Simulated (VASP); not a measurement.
# Al₈P₇: saddle point by the improved dimer method

Al₈P₇, defect, 15 atoms in the cell. PBE, improved dimer method; PAW potentials P, Al (PBE set).

Path: a P atom hops into a neighbouring P vacancy; Atoms free in the vibrations (from 0): 0, 9, 10, 11, 14.

## Input

INCAR.step1:
```
PREC = Accurate ; ENCUT = 250
EDIFF = 1E-7 ; ISMEAR = 0
SIGMA = 0.05 ; LREAL = False
LASPH = True ; NELM = 100
ALGO = Normal ; LWAVE = False
LCHARG = False ; ISYM = 0
KPAR = 4 ; IBRION = 2
NSW = 100 ; ISIF = 2
EDIFFG = -0.005 ; POTIM = 0.5
```

INCAR.step2, as INCAR.step1 but for:
```
- EDIFF = 1E-7
- EDIFFG = -0.005
+ EDIFF = 1E-6
+ EDIFFG = -0.02
```

INCAR.step3, as INCAR.step2 but for:
```
- IBRION = 2
- NSW = 100
- ISIF = 2
- POTIM = 0.5
+ IBRION = 44
+ NSW = 300
```

INCAR.step4, as INCAR.step3 but for:
```
- EDIFF = 1E-6
- IBRION = 44
- NSW = 300
- EDIFFG = -0.02
+ EDIFF = 1E-7
+ IBRION = 5
+ NFREE = 2
+ POTIM = 0.015
+ NSW = 1
```

KPOINTS:
```
k-points
0
Gamma
  2 2 2
```

POSCAR.step1:
```
Al8P7
1.0
    0.0000000000      5.4510000000      5.4510000000
    5.4510000000      0.0000000000      5.4510000000
    5.4510000000      5.4510000000      0.0000000000
P Al
7 8
Direct
    0.3750000000      0.3750000000      0.8750000000
    0.3750000000      0.8750000000      0.3750000000
    0.3750000000      0.8750000000      0.8750000000
    0.8750000000      0.3750000000      0.3750000000
    0.8750000000      0.3750000000      0.8750000000
    0.8750000000      0.8750000000      0.3750000000
    0.8750000000      0.8750000000      0.8750000000
    0.0000000000      0.0000000000      0.0000000000
    0.0000000000      0.0000000000      0.5000000000
    0.0000000000      0.5000000000      0.0000000000
    0.0000000000      0.5000000000      0.5000000000
    0.5000000000      0.0000000000      0.0000000000
    0.5000000000      0.0000000000      0.5000000000
    0.5000000000      0.5000000000      0.0000000000
    0.5000000000      0.5000000000      0.5000000000
```

POSCAR.step2:
```
Al8P7
1.0
    0.0000000000      5.4510000000      5.4510000000
    5.4510000000      0.0000000000      5.4510000000
    5.4510000000      5.4510000000      0.0000000000
P Al
7 8
Direct
    0.3750000000      0.3750000000      1.3750000000
    0.3750000000      0.8750000000      0.3750000000
    0.3750000000      0.8750000000      0.8750000000
    0.8750000000      0.3750000000      0.3750000000
    0.8750000000      0.3750000000      0.8750000000
    0.8750000000      0.8750000000      0.3750000000
    0.8750000000      0.8750000000      0.8750000000
    0.0000000000      0.0000000000      0.0000000000
    0.0000000000      0.0000000000      0.5000000000
    0.0000000000      0.5000000000      0.0000000000
    0.0000000000      0.5000000000      0.5000000000
    0.5000000000      0.0000000000      0.0000000000
    0.5000000000      0.0000000000      0.5000000000
    0.5000000000      0.5000000000      0.0000000000
    0.5000000000      0.5000000000      0.5000000000
```

POSCAR.step3:
```
Al8P7                                   
1.0
    0.0000000000      5.4510000000      5.4510000000
    5.4510000000      0.0000000000      5.4510000000
    5.4510000000      5.4510000000      0.0000000000
P Al
7 8
Direct
    0.3402548720      0.3556217060      0.6678750700
    0.3710002945      0.8840995718      0.3873531422
    0.3776565120      0.8593262341      0.8941108828
    0.8783793544      0.3762435488      0.3959753201
    0.8615294825      0.3747351705      0.8968591603
    0.8763227389      0.8735852006      0.3920876927
    0.8731099039      0.8778171344      0.8924759824
   -0.0049737178     -0.0013040695      0.0236182804
    0.0049159758      0.0027844664      0.5135902614
    0.0029751349      0.5019638419      0.0176624800
    0.0038009827      0.5006549268      0.5079689826
    0.5005104024      0.0032238503      0.0204240720
    0.5054291855     -0.0077205992      0.5102038063
    0.4986809597      0.4915324472      0.0175898109
    0.5354489592      0.5377782275      0.4778550886

   -0.6807727610     -0.6807727654     -0.0002656340
    0.0473137647      0.0470481330      0.0000001890
    0.0502052526      0.0499396339      0.0000000340
    0.0470481971      0.0473135847      0.0000001073
    0.0499397654      0.0502051869     -0.0000000178
    0.0486267363      0.0486269131      0.0015787735
    0.0486269146      0.0486267246     -0.0013127583
    0.0472882678      0.0472880619      0.0001351618
    0.0499647882      0.0499645938      0.0001351633
    0.0334591375      0.0637939405      0.0163703477
    0.0636078510      0.0336449948     -0.0164554213
    0.0637933482      0.0334597178      0.0163695726
    0.0336449432      0.0636078923     -0.0164550344
    0.0171398918      0.0171396610     -0.0000501533
    0.0801139026      0.0801137271     -0.0000503302
```

POSCAR.step4:
```
Al8P7
1.0
    0.0000000000      5.4510000000      5.4510000000
    5.4510000000      0.0000000000      5.4510000000
    5.4510000000      5.4510000000      0.0000000000
P Al
7 8
Selective dynamics
Direct
    0.3377572861      0.3381467605      0.6789665729  T T T
    0.3871144873      0.9214223242      0.3619467492  F F F
    0.3626698599      0.8353223388      0.9170825846  F F F
    0.9211746313      0.3874885724      0.3618769849  F F F
    0.8350390713      0.3630665014      0.9170215101  F F F
    0.8742007117      0.8745324868      0.4051535180  F F F
    0.8741851398      0.8746288951      0.8786853687  F F F
    0.9884271561      0.9887796535      0.0276952335  F F F
    0.0103403015      0.0108609566      0.5056464517  F F F
    0.0209948389      0.4926652145      0.9797135981  T T T
    0.0215443518      0.4924311460      0.5388010617  T T T
    0.4922158230      0.0213065340      0.9797778717  T T T
    0.4921001308      0.0217665488      0.5388621468  F F F
    0.4562330883      0.4564669793      0.0590049133  F F F
    0.5510441628      0.5514567457      0.4654154674  T T T
```

POSCAR.step5:
```
Al8P7
1.0
    0.0000000000      5.4510000000      5.4510000000
    5.4510000000      0.0000000000      5.4510000000
    5.4510000000      5.4510000000      0.0000000000
P Al
7 8
Selective dynamics
Direct
    0.3755410232      0.3755410326      0.8744589036  T T T
    0.3755410171      0.8744589108      0.3755410291  F F F
    0.3755410031      0.8744588992      0.8744588915  F F F
    0.8744589216      0.3755410238      0.3755410244  F F F
    0.8744589158      0.3755410013      0.8744588886  F F F
    0.8744589120      0.8744588925      0.3755410048  F F F
    0.8749999378      0.8749999630      0.8749999592  F F F
    0.0002061757      0.0002061925      0.0002061855  F F F
    0.0002061975      0.0002062035      0.4993816037  F F F
    0.0002062028      0.4993816024      0.0002061994  T T T
    0.0161622907      0.4946126159      0.4946126163  T T T
    0.4993815990      0.0002062117      0.0002062035  T T T
    0.4946126232      0.0161622487      0.4946126325  F F F
    0.4946126149      0.4946126239      0.0161622787  F F F
    0.4946125656      0.4946125784      0.4946125791  T T T
```

Commands (each step's output is kept before the next begins):
```
cat potpaw_PBE.64/P/POTCAR potpaw_PBE.64/Al/POTCAR > POTCAR
cp INCAR.step1 INCAR
cp POSCAR.step1 POSCAR
mpirun -np 4 vasp_std > vasp.out
cp INCAR.step2 INCAR
cp POSCAR.step2 POSCAR
mpirun -np 4 vasp_std > vasp.out
# the block under the positions in POSCAR is the starting axis: the straight line between the two relaxed ends
cp INCAR.step3 INCAR
cp POSCAR.step3 POSCAR
mpirun -np 4 vasp_std > vasp.out
# POSCAR: the saddle point
cp INCAR.step4 INCAR
cp POSCAR.step4 POSCAR
mpirun -np 4 vasp_std > vasp.out
# POSCAR: the relaxed minimum
cp POSCAR.step5 POSCAR
mpirun -np 4 vasp_std > vasp.out
```

## Result

- Barrier (eV): 1.467
- Barrier with zero-point energies (eV): 1.415
- Imaginary frequency (cm⁻¹): 122
- Imaginary modes at the saddle: 1
- Attempt frequency (THz): 176.0
- Force evaluations of the dimer: 76
- Largest force left (eV/Å): 0.0108

Vibrations (cm⁻¹; a negative value is imaginary):

| Mode | Minimum | Saddle |
|---|---|---|
| 1 | 418 | 443 |
| 2 | 413 | 348 |
| 3 | 368 | 316 |
| 4 | 361 | 310 |
| 5 | 354 | 299 |
| 6 | 340 | 282 |
| 7 | 323 | 277 |
| 8 | 300 | 256 |
| 9 | 297 | 237 |
| 10 | 290 | 207 |
| 11 | 256 | 182 |
| 12 | 203 | 175 |
| 13 | 178 | 165 |
| 14 | 168 | 26 |
| 15 | 98 | -122 |

Harmonic rate, classical:

| Temperature (K) | Jumps per second |
|---|---|
| 300 | 4e-11 |
| 600 | 84 |
| 900 | 1.1e+06 |

The cell is PAl (16 atoms) with one P atom missing.

Limits: the cutoff lies under the usual one of these potentials, so the numbers hold a basis-set error; the run has no spin polarisation, which an open-shell defect would need; the cell holds 15 atoms, so the vacancy or interstitial meets its own images and the barrier isn't that of a lone defect; the attempt frequency counts five atoms alone, the hopping one and four around it, while all others are held.

VASP 6.6.1 took 2346 s on 4 cores (AMD EPYC 7R43 (Zen 3)), a shared host.
